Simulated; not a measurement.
Theory: DFT PBE, scalar-relativistic, plane waves, PAW. Cutoff 420 eV, Γ-centred meshes of about 0.25 Å⁻¹ or finer for metals and 0.3 Å⁻¹ for insulators (2π included), Gaussian smearing. No spin polarisation.

These are static total energies at zero pressure.

Two relaxed structures of In₃BiN₂:

A.

```
CELL_PARAMETERS angstrom
3.39653 0.00000 0.00000
-1.69827 2.94148 0.00000
0.00000 0.00000 11.29002
ATOMIC_POSITIONS crystal
In 0.33333 0.66667 0.25906
In 0.66667 0.33333 0.74094
In 0.00000 0.00000 0.50000
Bi 0.00000 0.00000 0.00000
N 0.33333 0.66667 0.61823
N 0.66667 0.33333 0.38177
```

B.

```
CELL_PARAMETERS angstrom
3.23608 1.86835 9.00720
-3.23608 1.86835 9.00720
0.00000 -3.73671 9.00720
ATOMIC_POSITIONS crystal
In 0.50000 0.50000 0.00000
In 0.00000 0.50000 0.50000
In 0.50000 0.00000 0.50000
Bi 0.00000 0.00000 0.00000
N 0.52040 0.52040 0.52040
N 0.47960 0.47960 0.47960
```

**Question.** Which is lower in energy, and by how much?

**Answer.** B is lower, by 75 meV/atom. A has space group P-3m1 (No. 164), 18.8 Å³/atom and no gap on its mesh; B has space group R-3m (No. 166), 54.5 Å³/atom and no gap. Counting N atoms around Bi and In (those within 1.25 times the shortest such distance or 1.15 times the sum of covalent radii; a plus sign parts nearer from farther groups; the shortest distance is added where it is long for a bond; a slash parts the counts of unlike sites), A has In 3/6, Bi 6+6 from 4.7 Å and B has In 2+2 from 4.4 Å, Bi 6+6 from 5.4 Å. B holds N–N pairs as short as in free N₂ molecules (shortest 1.10 Å); in A the shortest N–N distance is 3.31 Å. Even the lower one lies +0.25 eV/atom against the reference forms of the elements (uncorrected), so neither is stable at this level. Both come from trial cells of a structure search, whose lowest cell (P1, 54.0 Å³/atom) lies 15 meV/atom below the lower of the two.

No dispersion correction is applied, so the spacing and binding between layers, chains or molecules are poorly described (R-3m), and this can change margins and order among such cells. Spin–orbit coupling, which can matter for Bi, is left out. With atoms moved at random, B (by 15 meV/atom) fell into a lower structure. A had no clear such test and can be a saddle point. Some structure types and database cells were kept out of the candidates from the start, so a known form may be missing.

Wall time of the runs, where recorded: PBE cell relaxation (3 runs, 6 atoms), 52 s to 7.4 min each on 1 to 4 threads; PBE phonon run, 8.1 min on 3 threads. They ran on Arm Neoverse V1. Launch command of the longest: `dft run input.yaml --threads 3 --pin off --max-ram 7680MiB --backend cpu --events-out ev --progress --plain --runs-dir out`. Each time covers all that its run computed. The hosts were shared with other jobs. The program was a development build.
